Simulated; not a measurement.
**SnSe3, a known structure type with other elements, at an estimated volume**

```xyz
8
Lattice="6.4331 0.0000 0.0000 -3.2166 5.5713 0.0000 -3.2166 1.8571 5.9808" Properties=species:S:1:pos:R:3 pbc="T T T"
Se   -2.2174    3.7081    1.4914
Se    1.1139    1.7969    1.4914
Se    1.1034    5.6375    1.4914
Se    2.2174    3.7202    4.4894
Se   -1.1139    5.6314    4.4894
Se   -1.1034    1.7908    4.4894
Sn   -3.2166    5.5713    2.9833
Sn    3.2166    1.8571    2.9975
```

Single point with PBE, no spin polarisation. Cutoff 420 eV, PAW datasets, 6×6×6 Γ-centred k mesh, fermi-dirac filling (width 0.1 eV).

Task: Which atom feels the largest force, and which way?

Result: The largest is on Se1 (and as large on other atoms): 1.55 eV/Å, components (0.94, 0.05, -1.23). It makes 136° with the line to a nearest neighbour, Sn8 at 2.59 Å, pointing away from it.

Task: Is the cell too large or too small?

Result: The pressure is 6.8 GPa (compression positive), so with the atoms held at these fractions the cell would first expand; the forces are large, so a full relaxation may end otherwise.

Task: Is there a gap?

Result: It is a metal, with about 12 states/eV a cell as the mean within 0.25 eV of the Fermi level, mostly Se p (97 %).

Task: Give the Bader charges.

Result: Bader charges in e: Sn +1.27, Se -0.42. In the mean Sn gives up most and Se takes most.

Task: Is it stable against the elements?

Result: 0.26 eV an atom against the elements' usual phases (free molecules for gases, crystals otherwise, with no correction for O₂ or N₂), so at this geometry it isn't bound against them. Relaxing would lower it.

Origin: a known structure type with other elements, at an estimated volume, so it need not be a known compound. Caveats: many states at the Fermi level without spin polarisation, so a magnetic state may lie lower; atoms or cell far from equilibrium.

Run time: the run behind this (8 atoms in its input) took 1.8 min on one thread (processor not recorded). The program was a development build.
